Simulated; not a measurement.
All numbers below come from DFT PBE, scalar-relativistic, plane waves, PAW. Settings: cutoff 420 eV, Γ-centred meshes spaced at most about 0.3 Å⁻¹, and about 0.25 Å⁻¹ or finer for metals (2π included), Gaussian smearing. No spin polarisation.

All energies are static (0 K, no zero-point motion).

Task: Order these relaxed structures of Cu5Mo by energy, lowest first, with the energy over the lowest of them.
A.

Space group P-3m1 (No. 164). a = 2.643 Å, b = 2.643 Å, c = 25.504 Å, α = 90.00°, β = 90.00°, γ = 120.00°
```json
{"atom": "Cu", "site": "2c", "symmetry": "3m.", "x": "0.0000", "y": "0.0000", "z": "0.1387"}
{"atom": "Cu", "site": "2d", "symmetry": "3m.", "x": "0.6667", "y": "0.3333", "z": "0.2194"}
{"atom": "Cu", "site": "2c", "symmetry": "3m.", "x": "0.0000", "y": "0.0000", "z": "0.3798"}
{"atom": "Cu", "site": "2d", "symmetry": "3m.", "x": "0.6667", "y": "0.3333", "z": "0.4599"}
{"atom": "Cu", "site": "2d", "symmetry": "3m.", "x": "0.3333", "y": "0.6667", "z": "0.2997"}
{"atom": "Mo", "site": "2d", "symmetry": "3m.", "x": "0.3333", "y": "0.6667", "z": "0.0491"}
```

B.

Space group P-3m1 (No. 164). a = 2.632 Å, b = 2.632 Å, c = 12.835 Å, α = 90.00°, β = 90.00°, γ = 120.00°
| atom | site | symmetry | x | y | z |
| --- | --- | --- | --- | --- | --- |
| Cu | 2d | 3m. | 0.6667 | 0.3333 | 0.8214 |
| Cu | 2d | 3m. | 0.3333 | 0.6667 | 0.6603 |
| Cu | 1b | -3m. | 0.0000 | 0.0000 | 0.5000 |
| Mo | 1a | -3m. | 0.0000 | 0.0000 | 0.0000 |

Result: A (0 meV/atom), B (20 meV/atom). Counting all near atoms (those within 1.25 times the shortest distance at each site): A has Cu 12, Mo 12; B has Cu 12, Mo 12. Both come from invented guesses. The lowest form computed isn't among them: it has Cu and Mo ordered on fcc sites, space group P4/nmm (No. 129), 12.6 Å³/atom and lies 45 meV/atom below the best shown. Even the lowest of the cells shown lies +0.11 eV/atom against the elements.

The k mesh leaves some 4 meV/atom of noise in the energy of each metallic cell. Cells relaxed within their symmetry can be saddle points. Some candidate types were left out of the draw beforehand, so a known form may be missing.
